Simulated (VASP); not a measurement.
# Al2O (Fd-3m) in VASP: further runs

One crystal, Al2O, is run at these levels: PBE; tasks: single point, relaxation of cell and atoms.

Program: VASP 6.6.1. These are calculated values, not measurements. Logs are shortened: lines on timing, memory, paths and dates and some standing lists are left out, and cuts for length are marked.

### Step 1. The cell of the first run

Symmetry: Fd-3m, No. 227, cubic system. The conventional cell has a = 7.259 Å, b = 7.259 Å, c = 7.259 Å, α = 90.00°, β = 90.00°, γ = 90.00°. Al (site symmetry -3m) is surrounded by 6 Al at 2.57 Å. O (site symmetry -43m) is surrounded by 12 Al at 3.01 Å and 4 O at 3.14 Å.

The cell was built by a generator and needn't be a form met in nature.

### Step 2. Single point, PBE (species swapped into the GdPt2 type (Fd-3m, No. 227))

Contents of INCAR:

```
  PREC = Accurate
  ENCUT = 520
  EDIFF = 1E-6
  ISMEAR = 0
  SIGMA = 0.1
  LREAL = False
  LASPH = True
  NELM = 100
  ALGO = Normal
  ISIF = 2
  LWAVE = False
  LCHARG = False
  GGA = PE
  NBANDS = 21
```

Contents of KPOINTS:

```
regular mesh
0
Gamma
  10 10 10
```

Contents of POSCAR:

```
Al2O
1.0
    0.0000000000      3.6294969210      3.6294969210
    3.6294969210      0.0000000000      3.6294969210
    3.6294969210      3.6294969210      0.0000000000
Al O
4 2
Direct
    0.6250000000      0.1250000000      0.6250000000
    0.6250000000      0.6250000000      0.1250000000
    0.1250000000      0.6250000000      0.6250000000
    0.6250000000      0.6250000000      0.6250000000
    0.0000000000      0.0000000000      0.0000000000
    0.2500000000      0.2500000000      0.2500000000
```

Potentials or basis: VASP PAW PBE potentials, release 64 (Al, O).

On the command line:

```sh
$ cat potpaw_PBE.64/Al/POTCAR potpaw_PBE.64/O/POTCAR > POTCAR
$ mpirun -np 1 vasp_std > vasp.out
```

OUTCAR:

```text
PREC = Accurate
   ENCUT = 520
   EDIFF = 1E-6
   ISMEAR = 0
   LREAL = False
   LASPH = True
   NELM = 100
   ISIF = 2
   GGA = PE

 ion  position               nearest neighbor table
   1  0.625  0.125  0.625-   4 2.57   2 2.57   2 2.57   3 2.57   4 2.57   3 2.57
   2  0.625  0.625  0.125-   4 2.57   1 2.57   3 2.57   4 2.57   1 2.57   3 2.57
   3  0.125  0.625  0.625-   4 2.57   2 2.57   1 2.57   1 2.57   2 2.57   4 2.57
   4  0.625  0.625  0.625-   1 2.57   2 2.57   3 2.57   2 2.57   1 2.57   3 2.57
   5  0.000  0.000  0.000-
   6  0.250  0.250  0.250-

  LATTYP: Found a face centered cubic cell.
 ALAT       =     7.2589938420

  Lattice vectors:

 A1 = (   0.0000000000,   3.6294969210,   3.6294969210)
 A2 = (   3.6294969210,   0.0000000000,   3.6294969210)
 A3 = (   3.6294969210,   3.6294969210,   0.0000000000)

Analysis of symmetry for initial positions (statically):
=====================================================================
 Subroutine PRICEL returns:
 Original cell was already a primitive cell.

 Routine SETGRP: Setting up the symmetry group for a
 face centered cubic supercell.

 Subroutine GETGRP returns: Found 48 space group operations
 (whereof 24 operations were pure point group operations)
 out of a pool of 48 trial point group operations.

The static configuration has the point symmetry T_d .
 The point group associated with its full space group is O_h .

Analysis of symmetry for dynamics (positions and initial velocities):
=====================================================================
 Subroutine PRICEL returns:
 Original cell was already a primitive cell.

 Routine SETGRP: Setting up the symmetry group for a
 face centered cubic supercell.

 Subroutine GETGRP returns: Found 48 space group operations
 (whereof 24 operations were pure point group operations)
 out of a pool of 48 trial point group operations.

The dynamic configuration has the point symmetry T_d .
 The point group associated with its full space group is O_h .

 Subroutine INISYM returns: Found 48 space group operations
 (whereof 24 operations are pure point group operations),
 and found     1 'primitive' translations

----------------------------------------------------------------------------------------

                                     Primitive cell

  volume of cell :      95.6245

  direct lattice vectors                    reciprocal lattice vectors
[... 98 lines left out ...]
   NSW    =      0    number of steps for IOM
   IBRION =     -1    ionic relax: 0-MD 1-quasi-New 2-CG
   NFREE  =      0    steps in history (QN), initial steepest desc. (CG)
   ISIF   =      2    stress and relaxation
   ISYM   =      2    0-nonsym 1-usesym 2-fastsym
   POTIM  = 0.5000    time-step for ionic-motion
   TEBEG  =    0.0;   TEEND  =   0.0 temperature during run
   PSTRESS=    0.0 pullay stress
   NELECT =      24.0000    total number of electrons
   NUPDOWN=      -1.0000    fix difference up-down
   EMIN   =  10.00;   EMAX   =-10.00  energy-range for DOS
   EFERMI =   0.00;   METHOD = LEGACY
   ISMEAR =     0;   SIGMA  =   0.10  broadening in eV -4-tet -1-fermi 0-gaus
   EFERMI_NEDOS =   21; number of points for ismear=-14 and -15
   IALGO  =     38    algorithm
   IMIX   =      4    mixing-type and parameters
     AMIX     =   0.40;   BMIX     =  1.00
     AMIX_MAG =   1.60;   BMIX_MAG =  1.00
  volume/ion in A,a.u.               =      15.94       107.55
  Fermi-wavevector in a.u.,A,eV,Ry     =   1.032656  1.951436 14.508946  1.066377
  Thomas-Fermi vector in A             =   2.166864
   LORBIT       =      0    0 simple, 1 ext, 2 COOP (PROOUT), +10 PAW based schemes
   GGA     = PE    functional components
   LHFCALC =     F    Hartree Fock is set to
   AEXX    =    0.0000 exact exchange contribution
   IVDW    =     0    specifies the selected vdW correction
   LEPSILON=     F    determine dielectric tensor
   LRPA    =     F    only Hartree local field effects (RPA)
 non-spin polarized calculation
 Gauss-broadening in eV      SIGMA  =   0.10
  energy-cutoff  :      520.00
  volume of cell :       95.62
 maximum number of plane-waves:      2637
 NGX is ok and might be reduce to    40
   NGX = 19   NGY = 19   NGZ = 19

 number of electron      23.9999992 magnetization

 Free energy of the ion-electron system (eV)
  ---------------------------------------------------
  ext. energy  EPLUGINS =         0.00000000
  ---------------------------------------------------
  free energy    TOTEN  =       -21.55869614 eV

  energy without entropy =      -21.54181246  energy(sigma->0) =      -21.55025430

 E-fermi :   4.6675     XC(G=0):  -9.7265

 val. band max:        4.6518778049   @ k =  -0.4000   0.4000   0.1000
 cond. band min:       4.6738615484   @ k =  -0.4000   0.5000   0.1000
 fundamental gap:      0.0219837435
 Fermi energy:         4.6675179591

 k-point     1 :       0.0000    0.0000    0.0000
  band No.  band energies     occupation
      1     -11.6964      2.00000
      2     -11.1097      2.00000
      3      -4.1859      2.00000
      4       0.3829      2.00000
      5       1.9935      2.00000
      6       1.9935      2.00000
[... 565 lines left out ...]
     20      10.8695      0.00000
     21      12.3657      0.00000

 [... further k-points ...]

------------------------ aborting loop because EDIFF is reached ----------------------------------------

  FORCE on cell =-STRESS in cart. coord.  units (eV):
  Direction    XX          YY          ZZ          XY          YZ          ZX
  --------------------------------------------------------------------------------------
  -------------------------------------------------------------------------------------
  Total       -0.0497302     -0.0497302     -0.0497302      0.0000000     -0.0000000     -0.0000000
  in kB       -0.8332227     -0.8332227     -0.8332227      0.0000000     -0.0000000     -0.0000000
  external PRESSURE =      -0.8332227 kB  Pullay stress =       0.0000000 kB

 VOLUME and BASIS-vectors are now :
 -----------------------------------------------------------------------------
  energy-cutoff  :      520.00
  volume of cell :       95.62
      direct lattice vectors                 reciprocal lattice vectors
     0.000000000  3.629496921  3.629496921    -0.137760139  0.137760139  0.137760139
     3.629496921  0.000000000  3.629496921     0.137760139 -0.137760139  0.137760139
     3.629496921  3.629496921  0.000000000     0.137760139  0.137760139 -0.137760139

 POSITION                                       TOTAL-FORCE (eV/Angst)
 -----------------------------------------------------------------------------------
      2.72212      4.53687      2.72212         0.000000      0.000000      0.000000
      2.72212      2.72212      4.53687         0.000000      0.000000      0.000000
      4.53687      2.72212      2.72212         0.000000     -0.000000      0.000000
      4.53687      4.53687      4.53687         0.000000     -0.000000      0.000000
      0.00000      0.00000      0.00000         0.000000      0.000000      0.000000
      1.81475      1.81475      1.81475        -0.000000     -0.000000     -0.000000
 -----------------------------------------------------------------------------------
    total drift:                               -0.000000     -0.000000      0.000000

  FREE ENERGIE OF THE ION-ELECTRON SYSTEM (eV)
  ---------------------------------------------------
  free  energy   TOTEN  =       -21.5586961393 eV

  energy  without entropy=      -21.5418124602  energy(sigma->0) =      -21.55025430
```

stdout:

```text
POSCAR found type information on POSCAR AlO
 POSCAR found :  2 types and       6 ions
 scaLAPACK will be used
 LDA part: xc-table for (Slater+PW92), standard interpolation
 POSCAR, INCAR and KPOINTS ok, starting setup
 FFT: planning ... GRIDC
 FFT: planning ... GRID_SOFT
 FFT: planning ... GRID
 WAVECAR not read
 entering main loop
```

Run time: 51 s. Hardware: 1 thread of Intel Xeon 6975P-C (Granite Rapids), shared host; peak memory 0.26 GiB.

Results:

- Free energy: -21.5587 eV
- Pressure: -0.1 GPa
- Band gap on the k mesh: none (metal or under the smearing width)

(Continued in part 2 of 2.)
